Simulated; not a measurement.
Level of theory: DFT PBE, scalar-relativistic, plane waves, PAW. All cells share a 420 eV cutoff and Γ-centred k meshes spaced at most about 0.3 Å⁻¹ (about 0.25 or finer for metals, 2π included). No spin polarisation.

Each guess is relaxed in cell and atoms at zero pressure, on a coarse mesh first where it starts far from rest and then on a converged one. The steps can't lower the symmetry of the start, but it can rise. Energies are static (0 K, no zero-point motion).

Two unrelaxed guesses for Bi3O:

A.

```cif
data_structure
_symmetry_space_group_name_H-M 'Pm-3m'
_symmetry_Int_Tables_number 221
_cell_length_a 4.7680
_cell_length_b 4.7680
_cell_length_c 4.7680
_cell_angle_alpha 90.000
_cell_angle_beta 90.000
_cell_angle_gamma 90.000
_cell_volume 108.40
loop_
_atom_site_label
_atom_site_type_symbol
_atom_site_symmetry_multiplicity
_atom_site_Wyckoff_symbol
_atom_site_fract_x
_atom_site_fract_y
_atom_site_fract_z
_atom_site_occupancy
Bi1 Bi 3 c 0.00000 0.50000 0.50000 1
O1 O 1 a 0.00000 0.00000 0.00000 1
```

B.

```cif
data_structure
_symmetry_space_group_name_H-M 'Pm-3m'
_symmetry_Int_Tables_number 221
_cell_length_a 4.8426
_cell_length_b 4.8426
_cell_length_c 4.8426
_cell_angle_alpha 90.000
_cell_angle_beta 90.000
_cell_angle_gamma 90.000
_cell_volume 113.57
loop_
_atom_site_label
_atom_site_type_symbol
_atom_site_symmetry_multiplicity
_atom_site_Wyckoff_symbol
_atom_site_fract_x
_atom_site_fract_y
_atom_site_fract_z
_atom_site_occupancy
Bi1 Bi 3 c 0.00000 0.50000 0.50000 1
O1 O 1 b 0.50000 0.50000 0.50000 1
```

Task: Do they relax into the same structure? If not, which is lower?

Result: No. B ends lower, by 0.40 eV/atom. A: Pm-3m at 27.1 Å³/atom → Pm-3m at 25.4 Å³/atom; B: Pm-3m at 28.4 Å³/atom → Pm-3m (anti-ReO3 type) at 30.6 Å³/atom. Counting Bi atoms around O (those within 1.25 times the shortest such distance or 1.15 times the sum of covalent radii; the shortest distance is added where it is long for a bond), the end of A has O 12 from 3.3 Å and the end of B has O 6. End of A. Conventional cell: a = 4.666 Å. Around Bi lie 4 O at 3.30 Å and 8 Bi at 3.30 Å; O has 12 Bi at 3.30 Å (long contacts). End of B. Conventional cell: a = 4.964 Å. Around Bi lie 2 O at 2.48 Å; O has 6 Bi at 2.48 Å.

Cells without such a test can be saddle points. Shaken at random and relaxed again, the end of B falls into a cell with space group R3 (No. 146), 182 meV/atom lower and the lowest form computed, so it is a saddle point or a shallow minimum. Spin–orbit coupling, which can matter for Bi, is left out. In Pm-3m at 30.6 Å³/atom, Pm-3m at 25.4 Å³/atom an odd number of electrons in the primitive cell allows no gap without spin; a larger cell or a magnetic state could open one. Some candidate types were left out of the draw beforehand, so a known form may be missing.
